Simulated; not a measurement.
Method: DFT PBE, scalar-relativistic, plane waves, PAW. All cells share a 420 eV cutoff and Γ-centred k meshes spaced about 0.3 Å⁻¹ or finer (0.25 for metals, 2π included). Collinear spin where magnetic atoms keep a moment.

These are static total energies at zero pressure.

Compare these two cells of Ti3Sb2Se3, each relaxed at this level.

A. (no moments)

```yaml
crystal:
  lattice:
    - [3.54996, 0.00000, 0.00000]
    - [-1.77498, 3.07436, 0.00000]
    - [0.00000, 0.00000, 16.70712]
  atoms:
    - { symbol: Ti, position: [0.66667, 0.33333, 0.08990] }
    - { symbol: Ti, position: [0.33333, 0.66667, 0.91010] }
    - { symbol: Ti, position: [0.00000, 0.00000, 0.50000] }
    - { symbol: Sb, position: [0.33333, 0.66667, 0.21077] }
    - { symbol: Sb, position: [0.66667, 0.33333, 0.78924] }
    - { symbol: Se, position: [0.00000, 0.00000, 0.00000] }
    - { symbol: Se, position: [0.33333, 0.66667, 0.59256] }
    - { symbol: Se, position: [0.66667, 0.33333, 0.40744] }
```

B. (ferromagnetic moments up to 0.5 μB)

```yaml
crystal:
  lattice:
    - [8.31468, 0.00000, 0.00000]
    - [-4.15734, 7.20072, 0.00000]
    - [0.00000, 0.00000, 5.52023]
  atoms:
    - { symbol: Ti, position: [0.62910, 0.62910, 0.25000] }
    - { symbol: Ti, position: [0.00000, 0.37090, 0.25000] }
    - { symbol: Ti, position: [0.37090, 0.00000, 0.25000] }
    - { symbol: Ti, position: [0.00000, 0.62910, 0.75000] }
    - { symbol: Ti, position: [0.37090, 0.37090, 0.75000] }
    - { symbol: Ti, position: [0.62910, 0.00000, 0.75000] }
    - { symbol: Sb, position: [0.33333, 0.66667, 0.00000] }
    - { symbol: Sb, position: [0.33333, 0.66667, 0.50000] }
    - { symbol: Sb, position: [0.66667, 0.33333, 0.50000] }
    - { symbol: Sb, position: [0.66667, 0.33333, 0.00000] }
    - { symbol: Se, position: [0.73127, 0.00000, 0.25000] }
    - { symbol: Se, position: [0.26873, 0.26873, 0.25000] }
    - { symbol: Se, position: [0.00000, 0.73127, 0.25000] }
    - { symbol: Se, position: [0.73127, 0.73127, 0.75000] }
    - { symbol: Se, position: [0.26873, 0.00000, 0.75000] }
    - { symbol: Se, position: [0.00000, 0.26873, 0.75000] }
```

Task: Which is lower in energy, and by how much?

Result: A is lower, by 246 meV/atom. A has space group P-3m1 (No. 164), 22.8 Å³/atom and no gap on its mesh; B has space group P6_3/mcm (No. 193), 20.7 Å³/atom and no gap. Counting Sb or Se atoms around Ti (for each partner element, those within 1.25 times its shortest distance or 1.15 times the sum of covalent radii, where it is the nearest in units of that sum or under 1.3), A has Ti 6 and B has Ti 9. B holds Sb–Sb chains (shortest 2.76 Å); in A the shortest Sb–Sb distance is 3.55 Å. Their magnetic states differ too. In A, around Ti on a site of symmetry 3m lie 3 Se at 2.54 Å and 3 Sb at 2.88 Å; around Sb lie 3 Ti at 2.88 Å; Se on a site of symmetry -3m has 6 Ti at 2.54 Å; 2 more sites not described. In B, around Ti lie 5 Se at 2.76–3.00 Å, 4 Sb at 2.97 Å and 2 Ti at 3.50 Å; around Sb lie 2 Sb at 2.76 Å, 6 Ti at 2.97 Å and 6 Se at 3.37 Å; Se is surrounded by 5 Ti at 2.76–3.00 Å and 4 Sb at 3.37 Å. Both come from trial cells of a structure search.

Weakly bound directions are ill-defined at this level, which has no dispersion term (P-3m1), and this can change margins and order among such cells. These runs have no spin–orbit coupling, which can matter for Sb. Another magnetic order may lie lower. Trial moments fell under 0.15 μB along the way in P-3m1; another start might hold them. A has imaginary phonons (to 39i cm⁻¹ on its k mesh, which matters in a metal), so it may be a saddle point. A kick in its own cell came back all the same. Other cells relaxed within their symmetry can be saddle points.

Wall times, where recorded: PBE cell relaxation (3 runs, 8 to 16 atoms), 2.3 to 23 min each on one thread; PBE phonon run, 19 min on 3 threads. They ran on Intel Xeon at 2.7 GHz. Launch command of the longest: `dft run input.yaml --threads 1 --pin off --max-ram 2560MiB --backend cpu --events-out ev --progress --plain --runs-dir out`. This isn't a like-for-like benchmark. The hosts were shared with other jobs. The program was a development build.
